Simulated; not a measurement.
# Energy ranking of InGaN₂ structures

The calculation used DFT PBE, scalar-relativistic, plane waves, PAW. Settings: cutoff 420 eV, Γ-centred meshes spaced at most about 0.3 Å⁻¹, and about 0.25 Å⁻¹ or finer for metals (2π included), Gaussian smearing. No spin polarisation.

Energies over the elements count from the elements' standard structures at the same level (N₂ as a molecule), with no fitted energy shifts.

Temperature and zero-point effects are left out. Only the structures computed here compete, so a lower one can exist. Weakly bound directions are ill-defined at this level, which has no dispersion term (I4/mmm), and this can change margins and order among such cells. Kohn–Sham gaps at this level usually fall short of measured ones. The zero gap of P4/mmm, P6/mmm may come from the functional, which often closes small gaps.

Invented guesses and database cells were relaxed alike, and ends that match in structure were merged. ΔE counts from the first row. Coordination counts N atoms around Ga and In (those within 1.25 times the shortest such distance or 1.15 times the sum of covalent radii; the shortest distance is added where it is long for a bond). The ends were matched against large subsets of the Crystallography Open Database and the Materials Project, so a missing match doesn't prove that a structure is unreported.

| # | reached from | type and space group | atoms | Å³/atom | coordination | ΔE (meV/atom) | gap on mesh (eV) | in databases |
| --- | --- | --- | --- | --- | --- | --- | --- | --- |
| 1 | a relaxed cell, shaken at random and relaxed again | chalcopyrite, I-42d (No. 122) | 8 | 13.7 | In 4, Ga 4 | 0 | 0.32 | no match |
| 2 | In and Ga ordered on zinc blende sites | P-4m2 (No. 115) | 4 | 13.8 | In 4, Ga 4 | 25 | 0.19 | no match |
| 3 | a Materials Project cell | P3m1 (No. 156) | 4 | 13.9 | In 4, Ga 4 | 45 | 0.22 | Materials Project |
| 4 | In and Ga ordered on zinc blende sites | R3m (No. 160) | 4 | 13.9 | In 4, Ga 4 | 51 | 0.11 | no match |
| 5 | In and Ga ordered on rock salt sites | R-3m (No. 166) | 4 | 11.4 | In 6, Ga 6 | 372 | 0.45 | no match |
| 6 | In and Ga ordered on rock salt sites | P4/mmm (No. 123) | 4 | 11.6 | In 6, Ga 6 | 428 | 0.00 | no match |
| 7 | ScAgSe2 type (P-3m1) | P-3m1 (No. 164) | 4 | 11.7 | In 6, Ga 6 | 518 | 0.00 | no match |
| 8 | random cell | I4/mmm (No. 139) | 4 | 42.8 | In 2, Ga 2 | 1332 | 0.52 | no match |
| 9 | random cell | P6/mmm (No. 191) | 4 | 17.8 | In 12 from 3.7 Å, Ga 6 | 1745 | 0.00 | no match |

The lowest: Space group I-42d (No. 122), tetragonal, a = 4.818 Å, c = 9.477 Å. Around In lie 4 N at 2.18 Å; Ga is surrounded by 4 N at 1.98 Å; around N lie 2 Ga at 1.98 Å and 2 In at 2.18 Å. Its energy over the elements is −0.133 eV/atom. A negative formation energy is needed for stability but isn't enough: competing phases decide. It is an invented cell; the lowest one relaxed from a database has In and Ga ordered on wurtzite sites, space group P3m1 (No. 156) and lies 45 meV/atom higher.

```
In Ga N
1.0
    -2.40899    2.40899    4.73854
     2.40899   -2.40899    4.73854
     2.40899    2.40899   -4.73854
In Ga N
2 2 4
Direct
  0.50000 0.50000 0.00000
  0.25000 0.75000 0.50000
  0.00000 0.00000 0.00000
  0.75000 0.25000 0.50000
  0.87500 0.33943 0.96443
  0.37500 0.91057 0.03557
  0.66057 0.62500 0.53557
  0.08943 0.12500 0.46443
```

The second: Space group P-4m2 (No. 115), tetragonal, a = 3.377 Å, c = 4.839 Å. In has 4 N at 2.16 Å; Ga is surrounded by 4 N at 2.00 Å; N is surrounded by 2 Ga at 2.00 Å and 2 In at 2.16 Å. Counting N atoms around Ga and In, the first and the second both have In 4, Ga 4. Shaken at random and relaxed again, row 2 came back. Shaken at random and relaxed again, row 3 came back. Shaken at random and relaxed again, row 4 came back. Shaken at random and relaxed again, row 8 falls into row 1, 1.33 eV/atom lower, so it is a saddle point or a shallow minimum. Cells without such a test can be saddle points.

```
In Ga N
1.0
     3.37700    0.00000    0.00000
     0.00000    3.37700    0.00000
     0.00000    0.00000    4.83900
In Ga N
1 1 2
Direct
  0.00000 0.00000 0.00000
  0.50000 0.50000 0.50000
  0.50000 0.00000 0.27940
  0.00000 0.50000 0.72060
```

Some structure types and database cells were kept out of the candidates from the start, so a known form may be missing.
